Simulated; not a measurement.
CdO under compression and expansion

```cif
data_structure
_symmetry_space_group_name_H-M 'P 1'
_symmetry_Int_Tables_number 1
_cell_length_a 2.9325
_cell_length_b 2.9325
_cell_length_c 2.9325
_cell_angle_alpha 90.000
_cell_angle_beta 90.000
_cell_angle_gamma 90.000
_cell_volume 25.22
loop_
_atom_site_label
_atom_site_type_symbol
_atom_site_fract_x
_atom_site_fract_y
_atom_site_fract_z
_atom_site_occupancy
Cd1 Cd 0.00000 0.00000 0.00000 1
O1 O 0.50000 0.50000 0.50000 1
```

The runs use the primitive cell with vectors (2.933, 0.000, 0.000), (0.000, 2.933, 0.000), (0.000, 0.000, 2.933) Å, to which the k mesh refers.

The cell was built from the CsCl type and relaxed in the same program, and has space group Pm-3m; it needn't be a known or the stable phase.

Methods: DFT, PBE, all-electron LAPW, scalar-relativistic; DFT, PBE, PAW with the program's default frozen-core files, scalar-relativistic.

For LAPW: a Γ-centred 13×13×13 k mesh, Fermi–Dirac smearing of 0.03 eV, basis error target 0.25 meV/atom, no spin polarisation. PAW takes a cutoff of 420 eV at this cell. The runs share mesh, smearing and spin set-up. Plane-wave (PAW) pressures include the program's estimate of the Pulay term.

The cell above is scaled evenly, with fractional coordinates and shape held.

```json
{"V/V(cell)": "0.9600", "V (Å³/atom)": "12.105", "P, LAPW (GPa)": "5.76", "P, PAW (GPa)": "5.79"}
{"V/V(cell)": "0.9800", "V (Å³/atom)": "12.357", "P, LAPW (GPa)": "2.69", "P, PAW (GPa)": "2.72"}
{"V/V(cell)": "1.0000", "V (Å³/atom)": "12.610", "P, LAPW (GPa)": "-0.03", "P, PAW (GPa)": "-0.01"}
{"V/V(cell)": "1.0200", "V (Å³/atom)": "12.862", "P, LAPW (GPa)": "-2.46", "P, PAW (GPa)": "-2.44"}
{"V/V(cell)": "1.0400", "V (Å³/atom)": "13.114", "P, LAPW (GPa)": "?", "P, PAW (GPa)": "?"}
```

**Question.** Fill in the row V/V(cell) = 1.0400.

**Answer.** P, LAPW (GPa) = -4.61, P, PAW (GPa) = -4.59.

**Question.** What do Birch–Murnaghan fits to the pressures give?

**Answer.** LAPW: V0 = 12.61 Å³/atom, B0 = 129 GPa, B0′ = 4.9; PAW: V0 = 12.61 Å³/atom, B0 = 129 GPa, B0′ = 4.9.

PAW's V0 lies 0.02 % from the all-electron value and its B0 0.0 %. Symmetry fixes shape and coordinates here, so this is the relaxed modulus.

Time and hardware: 10 timed runs behind this (inputs of 2 atoms) took 2.5 to 24 s of wall time each (median 11 s), on one thread of Arm Neoverse V2. Launch command: `dft run input.yaml --threads 1 --pin off --max-ram 2048MiB --backend cpu --events-out ev --progress --plain --runs-dir out`. The hosts were shared, and the program was a development build.
